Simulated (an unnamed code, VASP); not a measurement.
WS2: VASP beside the unnamed code

```
S W
1.0
     3.13054    0.00000    0.00000
    -1.56527    2.71113    0.00000
     0.00000    0.00000   25.01534
S W
2 1
Direct
  0.66667 0.33333 0.58081
  0.66667 0.33333 0.70779
  0.00000 0.00000 0.64519
```

Alike in both runs: task single point; functional PBEsol; dispersion D4; k mesh 12 × 12 × 1; occupations gaussian, width 0.04 eV; no spin polarisation.

|  | VASP | unnamed code |
| --- | --- | --- |
| version | VASP 6.6.1 | unnamed code |
| potentials or method | VASP PAW PBE potentials, release 64 (S, W_sv) | scalar-relativistic, plane waves, PAW |
| plane-wave cutoff (eV) | 520 | 420 |
| valence electrons in the cell | 26 | 26 |

|  | VASP | unnamed code | unnamed code less VASP |
| --- | --- | --- | --- |
| gap on the k mesh at the Fermi level (eV) | 1.92 | 1.92 | -0.001 |
| least direct gap on the mesh (eV) | 2.06 | 2.05 | -0.005 |
| rms of the force components (eV/Å) | 0.338 | 0.341 | +0.0037 |

Caveats: the PAW data sets were made with another functional, which shifts forces and pressure a little (VASP); spin-orbit coupling is left out, which moves the levels of the heavy elements.

Time and hardware:

|  | VASP | unnamed code |
| --- | --- | --- |
| wall time | not given | 4.3 s |
| run on | 1 core | 2 threads |
| processor | Intel Xeon 6975P-C (Granite Rapids) | Intel Xeon Platinum 8488C (Sapphire Rapids) |
| launch command | `mpirun -np 1 vasp_std > vasp.out` | `dft run input.yaml --threads 2 --pin off --max-ram 5120MiB --backend cpu --events-out ev --progress --plain --runs-dir out` |

Each run was timed once on a shared host, so it is rough. A time includes anything else that the run computed. The unnamed code was a development build.
